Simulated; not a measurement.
A crystal relaxed with r2SCAN has space group R3m:H (No. 160) and a = 3.869 Å, c = 38.296 Å.

| atom | site | x | y | z |
| --- | --- | --- | --- | --- |
| B | 3a | 0.6667 | 0.3333 | 0.3314 |
| Xx | 3a | 0.6667 | 0.3333 | 0.0795 |
| Xx | 3a | 0.3333 | 0.6667 | 0.1666 |
| Xx | 3a | 0.0000 | 0.0000 | 0.2538 |
| As | 3a | 0.6667 | 0.3333 | 0.0152 |
| As | 3a | 0.3333 | 0.6667 | 0.1028 |
| As | 3a | 0.0000 | 0.0000 | 0.1900 |
| As | 3a | 0.6667 | 0.3333 | 0.2772 |

The r2SCAN gap is direct at Γ: 0.66 eV. The HSE06 gap is direct at Γ: 1.14 eV. The PBE gap is direct at Γ: 0.42 eV. Meshes: r2SCAN 8×8×8, HSE06 4×4×4, PBE 8×8×8.

Problem. Which element is Xx?
A. In
B. Al
C. Tl
D. Ga

Solution. B. Xx is Al: Al₃BAs₄, ordered on the zincblende lattice (R3m) with 8 atoms a cell. B is surrounded by 4 As at 2.08–2.33 Å; Al is surrounded by 4 As at 2.41–2.46 Å; Al is surrounded by 4 As at 2.41–2.44 Å; As is surrounded by 3 B at 2.33 Å and 1 Al at 2.46 Å; As is surrounded by 4 Al at 2.41–2.44 Å; As is surrounded by 1 B at 2.08 Å and 3 Al at 2.41 Å.

Note: simulated data, non-magnetic, for a generated structure that need not be the stable one.

Spin-orbit coupling is left out.

Time and hardware: 6 timed runs behind this (inputs of 8 atoms) took 16 s to 2.9 min of wall time each (median 87 s), on 4 threads of Arm Neoverse V2. Of these: PBE band structure, 16 s; r2SCAN single point, 31 s; r2SCAN relaxation, 1.8 min; HSE06 single point, 2.8 min. This isn't a like-for-like benchmark. The hosts were shared with other jobs. The program was a development build.
